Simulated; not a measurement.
**SiSeS: a layer's gap in an electric field**

A free-standing slab of SiSeS, 3 atoms in a cell of 3.375 × 3.375 Å, 2.76 Å thick (1T type), built from a prototype, its stability not tested in these runs. The program: PBE+D3(BJ), PAW, 420 eV, 9×9×1 mesh. A field x is applied in the vacuum along the normal, positive from the Se side to the S side, atoms held; the gap is the least over mesh and band path.

```tsv
x (V/Å)	gap y (eV)
-0.20	0.630
0.10	0.649
0.20	0.655
0.35	?
```

Question: Fit y = E0 + c1 x + c2 x² to the other rows, say what c1 and c2 tell, and predict the missing gap.

Answer: As many rows as coefficients, so the curve passes through them. y = 0.6428 + 0.06250 x − 0.008333 x². The linear term, 0.062 eV per V/Å, needs a layer whose two sides differ, so that the two edge states have their centres apart along the normal; the quadratic term, 1 meV at the largest field, is too small for rows at 1 meV to fix. At x = 0.35 the fit asked for gives 0.664 eV. The run gave 0.664 eV, the same to the digits shown. The form still works here, 37 % of the fitted range beyond its end.

Spin-orbit coupling is left out; it would lift a valence top of Se p states by 0.1 to 0.15 eV. Semilocal functionals give gaps under the measured ones; changes of the gap mostly carry over better.

Timing: 4 timed runs behind this (PBE+D3(BJ) single point; inputs of 3 atoms) took 15 to 16 s of wall time each, on one thread (processor not recorded). The program was a development build.
